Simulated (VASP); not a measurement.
# FePt: relaxation of the cell

FePt, P4/mmm (no. 123), 2 atoms in the cell. PBE; PAW potentials Pt_sv_GW, Fe_sv_GW (PBE set).

What the run is for: choice of potentials; Relaxation passes: 2.

## Input

INCAR.step1:
```
SYSTEM = FePt
GGA = PE ; ISPIN = 2
MAGMOM = 0 3 ; LORBIT = 11
ISMEAR = 1 ; SIGMA = 0.1
LWAVE = .False. ; LCHARG = .False.
NSW = 60 ; PREC = Accurate
LASPH = .True. ; LREAL = .False.
ALGO = Normal ; EDIFF = 1E-7
NELM = 200 ; GGA_COMPAT = .False.
IBRION = 2 ; ISIF = 3
EDIFFG = -0.005 ; NELMIN = 4
ENCUT = 590 ; LMAXMIX = 4
KPAR = 8
```

INCAR.step3, as INCAR.step1 but for:
```
- NSW = 60
- IBRION = 2
- ISIF = 3
- EDIFFG = -0.005
- NELMIN = 4
+ ISIF = 2
```

KPOINTS:
```
k-points
0
Gamma
  12 12 9
```

POSCAR.step1:
```
FePt
1.0
    2.7235000000      0.0000000000      0.0000000000
    0.0000000000      2.7235000000      0.0000000000
    0.0000000000      0.0000000000      3.7200000000
Pt Fe
1 1
Direct
    0.5000000000      0.5000000000      0.5000000000
    0.0000000000      0.0000000000      0.0000000000
```

Commands (each step's output is kept before the next begins):
```
cat potpaw_PBE.64/Pt_sv_GW/POTCAR potpaw_PBE.64/Fe_sv_GW/POTCAR > POTCAR
cp INCAR.step1 INCAR
cp POSCAR.step1 POSCAR
mpirun -np 8 vasp_std > vasp.out
cp CONTCAR POSCAR
mpirun -np 8 vasp_std > vasp.out
cp CONTCAR POSCAR
cp INCAR.step3 INCAR
mpirun -np 8 vasp_std > vasp.out
```

## Result

- Volume (A^3): 27.752
- Pressure left (GPa): -0.05
- Ionic steps: 9
- SCF steps in all: 127

Ionic steps (each pass sets up its plane waves anew for its first cell):

| Pass | Step | Energy (eV) | Volume (A^3/atom) | Pressure (GPa) | SCF steps |
|---|---|---|---|---|---|
| 1 | 1 | -16.06712 | 13.7965 | 1.20 | 21 |
| 1 | 2 | -16.06629 | 14.0044 | -2.09 | 12 |
| 1 | 3 | -16.06786 | 13.8815 | -0.14 | 12 |
| 1 | 4 | -16.06802 | 13.8758 | -0.06 | 9 |
| 1 | 5 | -16.06789 | 13.8731 | -0.05 | 7 |
| 2 | 6 | -16.07022 | 13.8731 | 0.05 | 21 |
| 2 | 7 | -16.07022 | 13.8823 | -0.13 | 10 |
| 2 | 8 | -16.07022 | 13.8765 | -0.05 | 9 |
| 2 | 9 | -16.07022 | 13.8758 | -0.02 | 5 |

The volume after each pass is 13.8731, 13.8758 A^3/atom.

VASP 6.6.1 took 224 s on 8 cores (AMD EPYC 9R45 (Zen 5)), a shared host.
